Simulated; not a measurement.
Input and command of a calculation (plane waves; scalar-relativistic PAW potentials unless the input names others):

```yaml
crystal:
  lattice:
    - [2.6730812345, 1.5433041703, 5.6981381909]
    - [-2.6730812345, 1.5433041703, 5.6981381909]
    - [0.0, -3.0866083406, 5.6981381909]
  atoms:
    - { symbol: Sr, position: [0.0, 0.0, 0.0] }
    - { symbol: Ca, position: [0.5, 0.5, 0.5] }
    - { symbol: Ru, position: [0.0, 0.5, 0.0] }
    - { symbol: Ru, position: [0.0, 0.0, 0.5] }
    - { symbol: Ru, position: [0.5, 0.0, 0.0] }
kpoints:
  mp_grid: { grid: [12, 12, 12] }
hamiltonian:
  xc: lda
scf:
  occupations: { method: gaussian, width: 0.1 }
  mixing: { preconditioner: local_kerker }
output:
  forces: true
  eigenvalues: true
  stress: true
```

```bash
dft run input.yaml --threads 1 --pin off --max-ram 2560MiB --backend cpu --events-out ev --progress --plain --runs-dir out
```

Abridged log:
```
Basis set: ecut = 420 eV, 2761 PW (Γ)
Bands: 41, of which v1, the nominal top of the filled ones, is band 34 counted from 1 (33 counted from 0)
Symmetry: 12 space group operations
k-points: 189 of 1728
SCF iter   1: F=—  HF=-22486.903371 eV  |F-HF|=—  |Δ(HF+E_count)|=         —  Δρ=1.10e-2  dr2=1.68e-1  ethr=1.77e-3  ⟨swp⟩=7.9  Hψ=33614  notcnv=0
SCF iter   2: F=—  HF=-22486.873874 eV  |F-HF|=—  |Δ(HF+E_count)|=   2.95e-2  Δρ=5.42e-3  dr2=2.31e-2  ethr=2.48e-4  ⟨swp⟩=2.0  Hψ=11491  notcnv=0  defer=19
SCF iter   3: F=—  HF=-22486.868570 eV  |F-HF|=—  |Δ(HF+E_count)|=   5.30e-3  Δρ=2.27e-3  dr2=4.47e-3  ethr=3.39e-5  ⟨swp⟩=2.1  Hψ=9531  notcnv=0  defer=19
SCF iter   4: F=—  HF=-22486.867629 eV  |F-HF|=—  |Δ(HF+E_count)|=   9.41e-4  Δρ=3.51e-4  dr2=1.75e-4  ethr=6.58e-6  ⟨swp⟩=2.0  Hψ=9949  notcnv=0  defer=19
SCF iter   5: F=—  HF=-22486.867617 eV  |F-HF|=—  |Δ(HF+E_count)|=   1.19e-5  Δρ=1.06e-4  dr2=1.72e-5  ethr=2.57e-7  ⟨swp⟩=2.0  Hψ=13183  notcnv=0  defer=19
SCF iter   6: F=—  HF=-22486.867436 eV  |F-HF|=—  |Δ(HF+E_count)|=   1.81e-4  Δρ=2.67e-5  dr2=1.54e-6  ethr=2.53e-8  ⟨swp⟩=2.0  Hψ=11633  notcnv=0  defer=87
SCF iter   7: F=-22486.867436 eV  HF=-22486.867436 eV  |F-HF|=4.72e-8  |Δ(HF+E_count)|=   2.46e-7  Δρ=5.61e-6  dr2=6.47e-8  ethr=1.47e-10  ⟨swp⟩=9.8  Hψ=40761  notcnv=0
SCF 1 converged in 7 iterations: F = -22486.867436 eV  dr2 = 6.47e-8
SCF converged after 7 iterations
Free energy (F): -22486.867436 eV
Harris-Foulkes:  -22486.867436 eV  (|F-HF|=4.72e-8)
Internal energy: -22486.827617 eV  (E = F + TS)
E sigma→0 (E₀):  -22486.847526 eV
Entropy (-TS):   -0.039818 eV (-7.964 meV/atom)
Fermi energy:    8.620282 eV
--- Forces (eV/Å), atoms counted from 1 ---
  atom   1  Sr     0.00000000     0.00000000     0.00000000
  atom   2  Ca     0.00000000     0.00000000     0.00000000
  atom   3  Ru     0.00000000     0.00000000     0.00000000
  atom   4  Ru     0.00000000     0.00000000     0.00000000
  atom   5  Ru     0.00000000     0.00000000     0.00000000
--- Stress (GPa, compression-positive) ---
       -6.417358       0.000000       0.000000
        0.000000      -6.417358       0.000000
        0.000000       0.000000      -2.859411
  P = ⅓ Tr σ = -5.2314 GPa (-52.314 kbar)
```

Apart from outputs, empty bands and the relaxation, which only the reference makes, the input differs from a reference run on usual settings in scf.mixing.preconditioner: not typed → "local_kerker"; hamiltonian.xc: "pbe" → "lda"; basis.ecutwfc: 420 → not typed. The reference, at the same geometry, ended its own course with pressure 0.00 GPa, largest force 0.000 eV/Å, no gap on the mesh. This run converged in 7 SCF iterations with a total energy on another zero, pressure -5.23 GPa, largest force 0.000 eV/Å, no gap on the mesh.

Time: 53 s on 1 thread of Arm Neoverse V2 (shared host), peak memory 0.88 GiB.